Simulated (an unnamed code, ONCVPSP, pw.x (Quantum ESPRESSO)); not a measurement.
**Al (Z = 13): does the ONCV potential hold in the solid?**

aluminium (Al), optimised norm-conserving Vanderbilt (ONCV), made with ONCVPSP 4.0.1 (LDA (Perdew-Wang 92), scalar-relativistic). Core [Ne], reference 3s2 3p0.5 (charge +0.5). Waves: 3s: rc 1.60 bohr, ncon 3, nbas 6, qcut 4.3 1/bohr, 1 projector; 3p: rc 2.60 bohr, ncon 5, nbas 8, qcut 3.8 1/bohr, 2 projectors, debl 3.2 Ha; d scattering state at 0.22 Ha: rc 2.70 bohr, ncon 4, nbas 7, qcut 3.1 1/bohr, 1 projector. Local part: polynomial inside 1.30 bohr (lpopt 5, dvloc0 -1 Ha). Core correction: Teter function, fcfact 2.5, rcfact 1.6.

Atomic tests: cutoffs needed: 6.0 Ha and 8.2 Ha (the cutoffs (Ha) at which the residual kinetic energy of the hardest occupied pseudo-wave falls to 1 and 0.1 mHa per electron); ghost test: no bound ghost flagged; GHOST(+) flagged for s at 9.9 eV, d at 39.7 eV; largest excitation error: -5.7 meV (all-electron minus pseudo) for 3s0 3p3, out of 4 test configurations.

Crystal test: diamond Al in pw.x 7.5, no spin, 8³ k-points, Fermi–Dirac smearing 0.01 Ry, cutoffs 50/200 Ry. The reference is all-electron LAPW (unnamed code) with the same functional, mesh and smearing; V0 and B0 come from Birch–Murnaghan fits to the pressures at five volumes. Errors are pseudo minus all-electron; Δ is the rms difference of the E(V) curves that follow from these fits, minima aligned, over ±6 % about the mean V0. Mesh and smearing are coarse, so the numbers serve the comparison and aren't converged zero-temperature values; the lattice is a test structure that the element need not adopt.

```
V (Å³/atom)  P all-electron (GPa)  P pseudo (GPa)
     25.051                  2.31            2.38
     25.710                  1.07            1.14
     26.369                 -0.01            0.05
     27.028                 -0.97           -0.91
     27.687                 -1.82           -1.76
```

All-electron: a0 = 5.952 Å (V0 = 26.36 Å³/atom), B0 = 40.9 GPa.

Pseudopotential: mean pressure error (GPa): +0.06; a0 (Å): 5.955; a0 error (%): +0.05; B0 error (%): -0.5; Δ (meV/atom): 0.4. The largest radius (2.70 bohr) exceeds half the bond length (2.44 bohr), so the spheres overlap, which is one possible source of error among others. The generator flags a localised state at positive energy (s at 10 eV, d at 40 eV).

At the middle volume, how do free energy and pressure move when the wave cutoff is lowered (ecutrho kept at four times it)?

```csv
cutoff (Ry),shift of F (meV/atom),shift of P (GPa)
22,+2.6,+0.01
30,+1.8,+0.01
40,+0.7,-0.01
```

Input at the middle volume:

```
&control
  calculation='scf', prefix='x', pseudo_dir='./', outdir='./tmp', tstress=.true., disk_io='none'
/
&system
  ibrav=0, nat=2, ntyp=1, ecutwfc=50, ecutrho=200, nbnd=10,
  occupations='smearing', smearing='fd', degauss=0.01
/
&electrons
  conv_thr=1e-09, mixing_beta=0.4, electron_maxstep=70
/
ATOMIC_SPECIES
Al 1.0 Al.UPF
CELL_PARAMETERS angstrom
  0.00000000 2.97644517 2.97644517
  2.97644517 0.00000000 2.97644517
  2.97644517 2.97644517 0.00000000
ATOMIC_POSITIONS crystal
Al 0.0000 0.0000 0.0000
Al 0.2500 0.2500 0.2500
K_POINTS automatic
8 8 8 0 0 0
```

```bash
pw.x < Al.scf.in > Al.scf.out
```

Lines of the output:

```
Message from routine setup:
     using ibrav=0 with symmetry is DISCOURAGED, use correct ibrav instead
     lattice parameter (alat)  =       7.9545  a.u.
     unit-cell volume          =     355.8937 (a.u.)^3
     number of electrons       =         6.00
     number of Kohn-Sham states=           10
     kinetic-energy cutoff     =      50.0000  Ry
     charge density cutoff     =     200.0000  Ry
     scf convergence threshold =      1.0E-09
     Exchange-correlation= SLA  PW   NOGX NOGC
     number of k points=    29  Fermi-Dirac smearing, width (Ry)=  0.0100
     iteration #  1     ecut=    50.00 Ry     beta= 0.40
     total energy              =      -9.09779175 Ry
     estimated scf accuracy    <       0.02208197 Ry
     iteration #  2     ecut=    50.00 Ry     beta= 0.40
     total energy              =      -9.09638369 Ry
     estimated scf accuracy    <       0.00609036 Ry
     iteration #  3     ecut=    50.00 Ry     beta= 0.40
     total energy              =      -9.09680974 Ry
     estimated scf accuracy    <       0.00018093 Ry
     iteration #  4     ecut=    50.00 Ry     beta= 0.40
     total energy              =      -9.09682943 Ry
     estimated scf accuracy    <       0.00000020 Ry
     iteration #  5     ecut=    50.00 Ry     beta= 0.40
     total energy              =      -9.09683259 Ry
     estimated scf accuracy    <       0.00000002 Ry
     iteration #  6     ecut=    50.00 Ry     beta= 0.40
     total energy              =      -9.09683259 Ry
     estimated scf accuracy    <       0.00000002 Ry
     iteration #  7     ecut=    50.00 Ry     beta= 0.40
     the Fermi energy is     2.8863 ev
!    total energy              =      -9.09683260 Ry
     estimated scf accuracy    <          3.7E-10 Ry
     smearing contrib. (-TS)   =      -0.00673540 Ry
     The total energy is F=E-TS. E is the sum of the following terms:
     one-electron contribution =       3.12769554 Ry
     hartree contribution      =       0.39312928 Ry
     xc contribution           =      -3.99153360 Ry
     ewald contribution        =      -8.61938841 Ry
     convergence has been achieved in   7 iterations
          total   stress  (Ry/bohr**3)                   (kbar)     P=        0.49
     Message from routine punch:
     Nothing written, as per user request (disk_io='none')
```

The run at the middle volume (29 k-points, 7 iterations) took about 8.2 s on one core of a shared host (Intel(R) Xeon(R) Platinum 8259CL CPU @ 2.50GHz, 96 threads, 755 GiB, load 26).
